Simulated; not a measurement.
An input:

```yaml
crystal:
  lattice:
    - [5.9402508896, 0.0, 0.0]
    - [-2.9701254448, 5.1444081752, 0.0]
    - [0.0, 0.0, 3.6403304183]
  atoms:
    - { symbol: La, position: [1.0, 0.0, 0.0] }
    - { symbol: La, position: [0.3333333333, 0.6666666667, 0.5] }
    - { symbol: La, position: [0.6666666667, 0.3333333333, 0.5] }
hamiltonian:
  xc: revpbe
  pseudopotentials:
    kind: paw
    paw:
      La: "pseudopotentials/La.paw"
basis:
  ecutwfc: 420
  fft_grid_basis: typed
kpoints:
  mp_grid: { grid: [7, 7, 10], shift: [0, 0, 0] }
magnetization:
  spin_polarized: false
scf:
  occupations: { method: fermi_dirac, width: 0.1 }
  lower_state_search: "off"
output:
  stress: true
```

and its output:

```
Engine: dft, x86_64-unknown-linux-gnu
Pseudopotentials: kind: paw
Pseudopotential: La, paw, valence charge 11, recommended cutoff 420 eV (normal) 
Functional definition: revPBE
  parameter kappa = 1.245
  parameter beta = 0.06672455060314922
  exchange = pbe_x(kappa = kappa, mu = beta*pi^2/3)
  correlation = pbe_c(beta = beta)
Crystal: 3 atoms, lattice volume = 111.245 Å³
Basis set: ecut = 420 eV, 2137 PW (Γ)
Bands: 21, of which v1, the nominal top of the filled ones, is band 17 counted from 1 (16 counted from 0)
Symmetry: 24 space group operations
Space group: P6/mmm (ITA 191), of the structure as read, at distance tolerance 4.8e-5 Å
k-points: 48 of 490
Non-local potential: La, projectors of the file, l = 0: 3, l = 1: 2, l = 2: 2, l = 3: 3
PAW form: soft (Blöchl's): semilocal exchange-correlation on the pseudo side does not see the compensation charge
PAW frozen core: La, regenerated for the run's functional, and the local potential with it (the file was generated under x = pbe(κ = 0.804, μ = 0.2195149727645171), c = pbe(β = 0.06672455060314922))
PAW one-centre angular grid: La, 590 points (default); XC on 64 Gauss nodes
Initial density: superposition of atomic densities (neutral atoms: chi_scale 0, normalization atom), corrected by the library's trained network
Initial wavefunctions: pseudopotential atomic-orbital guess
Functional: x = revpbe(κ = 1.245, μ = 0.2195149727645171), c = pbe(β = 0.06672455060314922)
SCF iter   1: F=—  HF=-18770.869417 eV  |F-HF|=—  |Δ(HF+E_count)|=         —  Δρ=3.48e-3  dr2=1.30e-2  ethr=1.77e-3  ⟨swp⟩=6.1  Hψ=5191  notcnv=0
SCF iter   2: F=—  HF=-18770.870615 eV  |F-HF|=—  |Δ(HF+E_count)|=   1.20e-3  Δρ=2.06e-3  dr2=3.55e-3  ethr=3.95e-5  ⟨swp⟩=2.9  Hψ=2354  notcnv=0
SCF iter   3: F=—  HF=-18770.872996 eV  |F-HF|=—  |Δ(HF+E_count)|=   2.38e-3  Δρ=4.52e-4  dr2=2.35e-4  ethr=1.08e-5  ⟨swp⟩=2.5  Hψ=1847  notcnv=0
SCF iter   4: F=—  HF=-18770.873095 eV  |F-HF|=—  |Δ(HF+E_count)|=   9.96e-5  Δρ=9.54e-5  dr2=1.07e-5  ethr=7.11e-7  ⟨swp⟩=2.2  Hψ=1524  notcnv=0
SCF iter   5: F=—  HF=-18770.873100 eV  |F-HF|=—  |Δ(HF+E_count)|=   4.65e-6  Δρ=2.63e-5  dr2=6.54e-7  ethr=3.25e-8  ⟨swp⟩=2.1  Hψ=1801  notcnv=0
SCF iter   6: F=-18770.873100 eV  HF=-18770.873100 eV  |F-HF|=1.63e-8  |Δ(HF+E_count)|=   5.43e-7  Δρ=4.67e-6  dr2=1.68e-8  ethr=3.03e-10  ⟨swp⟩=5.1  Hψ=4292  notcnv=0
SCF 1 converged in 6 iterations: F = -18770.873100 eV  dr2 = 1.68e-8
SCF converged after 6 iterations
Free energy (F): -18770.873100 eV
Harris-Foulkes:  -18770.873100 eV  (|F-HF|=1.63e-8)
Internal energy: -18770.715365 eV  (E = F + TS)
E sigma→0 (E₀):  -18770.794233 eV
Entropy (-TS):   -0.157735 eV (-52.578 meV/atom)
Fermi energy:    11.058623 eV
--- Per-component energies (eV) ---
  E_band       = -134.487903
  E_kinetic    = 579.493894
  E_local      = -1006.472569  (includes V_loc(G=0)·N_el)
  E_nonlocal   = 282.418238
  E_hartree    = 319.665252
  E_xc         = -418.512016
  E_vxc        = -442.574279  (∫ρ·V_xc dr)
  E_paw        = -16267.341760  (= ΣΔE_a)
  E_vpaw       = -186.683226  (= ΣTr[D̂ρ^β])
  E_aug_tail   = -0.000000  (compensation charges beyond the density's cutoff)
  E_ewald      = -2259.846940
  E_core_change = -0.119464  (= ΣΔE_core)
  E_smearing   = -0.157735  (= −TS)
  E_closure    = 0.000000  (closes the sum)
  Σ components = -18770.873100   (vs F -18770.873100, Δ=0.00e0)
--- Stress (GPa, compression-positive) ---
        1.097235       0.000000       0.000000
       -0.000000       1.097235       0.000000
        0.000000       0.000000       1.067479
  P = ⅓ Tr σ = 1.0873 GPa (10.873 kbar)
```

The revPBE equation of state behind this (3 atoms in its input) took 1.7 s on 2 threads (processor not recorded). The program was a development build.
